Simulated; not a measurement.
Hf, simple cubic: geometry optimisation

Computed with an electronic-structure code, DFT, r2SCAN, plane waves (500 eV) with PAW, scalar-relativistic. The PAW files were generated under PBE, with cores re-solved for the functional.

k-point mesh 11×11×11, Fermi-Dirac smearing 0.1 eV, no spin polarisation. Cell and atoms relax.

Starting structure:

```yaml
crystal:
  lattice:
    - [2.89132, 0.00000, 0.00000]
    - [0.00000, 2.89132, 0.00000]
    - [0.00000, 0.00000, 2.89132]
  atoms:
    - { symbol: Hf, position: [0.00000, 0.00000, 0.00000] }
```

What cell does the relaxation end in?

Pm-3m with a = 2.900 Å; 24.39 Å³ per atom against 24.17 at the start (0.9 %).

How much energy does the relaxation gain?

0.5 meV per atom.

Path of the relaxation (the plane waves are chosen anew near the end, which can shift the energy a little):

| step | E − E(final) (meV/atom) | V (Å³/atom) | P (GPa) | max force (eV/Å) |
| --- | --- | --- | --- | --- |
| 0 | 0.46 | 24.171 | 0.68 | 0.000 |
| 1 | 0.36 | 24.571 | -0.55 | 0.000 |
| 2 | 0.03 | 24.391 | 0.00 | 0.000 |
| 3 | 0.00 | 24.391 | 0.00 | 0.000 |

The r2SCAN relaxation behind this took 17 s of wall time on one thread of Intel Xeon Platinum 8259CL (Skylake/Cascade Lake). Launch command: `dft run input.yaml --threads 1 --pin off --max-ram 3584MiB --backend cpu --events-out ev --progress --plain --runs-dir out`. The host was shared, so the time is rough. The program was a development build.
